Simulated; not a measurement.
# Structures of Ba₃Zr: which is lowest?

Plane-wave DFT with scalar-relativistic PAW potentials, cutoff 420 eV, Γ-centred meshes chosen by cell and gap, Gaussian smearing with energies taken to zero width. Every cell was relaxed (cell and atoms) in a run of its own, within the symmetry of its start. Functional: PBE.

Relaxed structures (starts from databases or built by putting these elements on another compound's sites):
A. Fm-3m, 4 atoms in the computed cell, a = 8.949 Å; sites (symmetry × multiplicity) Ba -43m × 8 + m-3m × 4, Zr m-3m × 4; start: built
B. Pm-3m, 4 atoms in the computed cell, a = 5.620 Å; sites (symmetry × multiplicity) Ba 4/mm.m × 3, Zr m-3m × 1; start: built

Task: Rank them by energy. Could pressure change the order?

Result:
| structure | group | E − E(lowest) (meV/atom) | V (Å³/atom) | gap on mesh (eV) |
| --- | --- | --- | --- | --- |
| B | Pm-3m | 0.0 | 44.37 | 0.00 |
| A | Fm-3m | 3.5 | 44.79 | 0.00 |

B and A are level within the 5 meV/atom that separate runs leave open. The two lowest differ in volume by under 3 %, too little for a first-order estimate of what pressure does to that pair (other pairs aren't weighed here). Other structures may lie lower than all of these, and vibrations aren't counted.

Spin-orbit coupling is left out, which matters for the bands of heavy elements.

Timing: of two timed runs behind this (PBE cell relaxation; inputs of 4 atoms), the shorter took 48 s of wall time and the longer 59 s, on one thread of Arm Neoverse V1. Launch command: `dft run input.yaml --threads 1 --pin off --max-ram 2560MiB --backend cpu --events-out ev --progress --plain --runs-dir out`. The hosts were shared with other jobs. The program was a development build.
